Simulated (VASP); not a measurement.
# Mg2Sn in VASP 6.6.1, single-point calculation

INCAR

```
LASPH = .TRUE.
LREAL = .FALSE.
ISIF = 2
ALGO = Conjugate
LWAVE = .FALSE.
NBANDS = 16
ENCUT = 520
PREC = Accurate
ISMEAR = -1
IBRION = -1
SIGMA = 0.02
MAGMOM = 3 3 -3
NSW = 0
NELM = 96
ISPIN = 2
GGA = PE
LCHARG = .FALSE.
EDIFF = 1E-7
```

KPOINTS

```
KPOINTS created by Atomic Simulation Environment
0
Gamma
6 6 6
0 0 0
```

POSCAR

```
Sn Mg
 1.0000000000000000
     0.0000000000000000    3.3799352820999999    3.2447378707999999
     3.3799352820999999    0.0000000000000000    3.2447378707999999
     3.3799352820999999    3.3799352820999999    0.0000000000000000
 Sn  Mg
   1   2
Cartesian
  0.0000000000000000  0.0000000000000000  0.0000000000000000
  1.6899676410499997  1.6899676410499997  1.6223689353999999
  5.0699029231499990  5.0699029231499990  4.8671068061999998
```

The recommended PBE PAW datasets give the neutral cell 18 valence electrons.

Command

```
mpirun -np 1 vasp_std
```

OSZICAR

```
N       E                     dE             d eps       ncg     rms           ort
DAV:   1     0.979738267739E+02    0.97974E+02   -0.84522E+03   480   0.135E+03
DAV:   2     0.239779894138E+01   -0.95576E+02   -0.92788E+02   480   0.305E+02
DAV:   3    -0.520412844958E+01   -0.76019E+01   -0.75781E+01   480   0.755E+01
DAV:   4    -0.539844121226E+01   -0.19431E+00   -0.19429E+00   480   0.131E+01
DAV:   5    -0.540592508845E+01   -0.74839E-02   -0.74838E-02   480   0.226E+00
SDA:   6    -0.680975094908E+01   -0.14038E+01   -0.74838E-02   480   0.930E+00   0.000E+00
CGA:   7    -0.713425638071E+01   -0.32451E+00   -0.32996E+00   480   0.506E+00  -0.298E-01
CGA:   8    -0.723719824633E+01   -0.10294E+00   -0.10292E+00   480   0.199E+00  -0.381E-02
CGA:   9    -0.732116364059E+01   -0.83965E-01   -0.86215E-01   480   0.745E-01  -0.885E-02
CGA:  10    -0.734491256465E+01   -0.23749E-01   -0.23754E-01   480   0.232E-01   0.398E-04
CGA:  11    -0.735033268874E+01   -0.54201E-02   -0.54185E-02   480   0.680E-02  -0.139E-03
CGA:  12    -0.735237563198E+01   -0.20429E-02   -0.20424E-02   480   0.108E-02   0.162E-04
CGA:  13    -0.735275073975E+01   -0.37511E-03   -0.37330E-03   480   0.417E-03   0.204E-04
CGA:  14    -0.735286898855E+01   -0.11825E-03   -0.11848E-03   480   0.106E-03  -0.138E-04
CGA:  15    -0.735290224616E+01   -0.33258E-04   -0.33012E-04   480   0.239E-04   0.397E-05
CGA:  16    -0.735291096528E+01   -0.87191E-05   -0.85338E-05   480   0.885E-05   0.246E-05
SDA:  17    -0.735291495571E+01   -0.39904E-05   -0.44539E-05   480   0.559E-05  -0.257E-05
CGA:  18    -0.735291591724E+01   -0.96152E-06   -0.10916E-05   480   0.825E-06   0.131E-05
CGA:  19    -0.735291623967E+01   -0.32243E-06   -0.31808E-06   480   0.320E-06   0.132E-06
SDA:  20    -0.735291650976E+01   -0.27009E-06   -0.26720E-06   480   0.309E-06  -0.129E-06
SDA:  21    -0.735291651256E+01   -0.27967E-08   -0.35483E-07   480   0.102E-06   0.169E-06
   1 F= -.73529165E+01 E0= -.73526606E+01  d E =-.511923E-03  mag=    -0.0000
```

It converged. Results: pressure 2.9 GPa; magnetic moment of the cell 0.00 μB.

On sound settings PBE gives a gap of -0.48 eV on its mesh and a pressure of 2.9 GPa for the intended cell.

The run took about 81 s on one core of a shared host (Intel Xeon Platinum 8488C) and held 0.32 GiB at most.
